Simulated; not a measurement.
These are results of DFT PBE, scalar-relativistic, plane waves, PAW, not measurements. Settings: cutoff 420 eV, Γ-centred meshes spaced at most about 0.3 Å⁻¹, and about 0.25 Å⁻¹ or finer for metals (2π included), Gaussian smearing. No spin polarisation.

All energies are static (0 K, no zero-point motion).

**Question.** Order these relaxed structures of Si₂As by energy, lowest first, with the energy over the lowest of them.
A.

```xyz
6
Lattice="4.6951 0.0000 0.0000 -2.3475 4.0660 0.0000 0.0000 0.0000 5.2587" Properties=species:S:1:pos:R:3 pbc="T T T"
Si    0.0000    0.0000    0.0000
Si    2.3475    1.3553    1.3147
Si    0.0000    2.7107    3.9440
Si    0.0000    0.0000    2.6294
As    0.0000    2.7107    1.3147
As    2.3475    1.3553    3.9440
```

B.

```xyz
6
Lattice="6.6506 0.0000 0.0000 0.0000 6.6506 0.0000 0.0000 0.0000 2.5388" Properties=species:S:1:pos:R:3 pbc="T T T"
Si    5.7994    4.1765    0.0000
Si    0.8512    2.4741    0.0000
Si    4.1765    0.8512    0.0000
Si    2.4741    5.7994    0.0000
As    3.3253    3.3253    0.0000
As    0.0000    0.0000    0.0000
```

C.

```xyz
3
Lattice="4.1310 0.0000 0.0000 -2.0655 3.5775 0.0000 0.0000 0.0000 3.4985" Properties=species:S:1:pos:R:3 pbc="T T T"
Si    0.0000    2.3850    1.7492
Si    2.0655    1.1925    1.7492
As    0.0000    0.0000    0.0000
```

D.

```xyz
3
Lattice="0.0000 3.0918 3.0918 3.0918 0.0000 3.0918 3.0918 3.0918 0.0000" Properties=species:S:1:pos:R:3 pbc="T T T"
Si    1.5459    1.5459    1.5459
Si    4.6377    4.6377    4.6377
As    0.0000    0.0000    0.0000
```

**Answer.** B (0 meV/atom), C (187 meV/atom), A (211 meV/atom), D (376 meV/atom). Forms: B P4/mbm; C AlB2 type, P6/mmm; A Ni2In type, P6_3/mmc; D anti-fluorite type, Fm-3m. Counting As atoms around Si (those within 1.25 times the shortest such distance or 1.15 times the sum of covalent radii, 1.27 where that leaves under three; the shortest distance is added where it exceeds 1.18 times the sum of covalent radii; a slash parts the counts of unlike sites): B has Si 2; C has Si 6 from 3.0 Å; A has Si 5/6 from 3.0 Å; D has Si 4. B holds Si–Si chains (shortest 2.41 Å) and As–As chains (shortest 2.54 Å); C holds Si–Si nets (shortest 2.39 Å) (bonds between like non-metal atoms; other contacts aren't counted). All come from invented guesses. The lowest form computed isn't among them: it has space group I4_1/amd (No. 141), 17.0 Å³/atom and lies 78 meV/atom below the best shown. Even the lowest of the cells shown lies +0.33 eV/atom against the elements.

For metals, differences of a few meV/atom aren't resolved. In P6/mmm, Fm-3m an odd number of electrons in the primitive cell allows no gap without spin; a larger cell or a magnetic state could open one. Cells relaxed within their symmetry can be saddle points. Some candidate types were left out of the draw beforehand, so a known form may be missing.
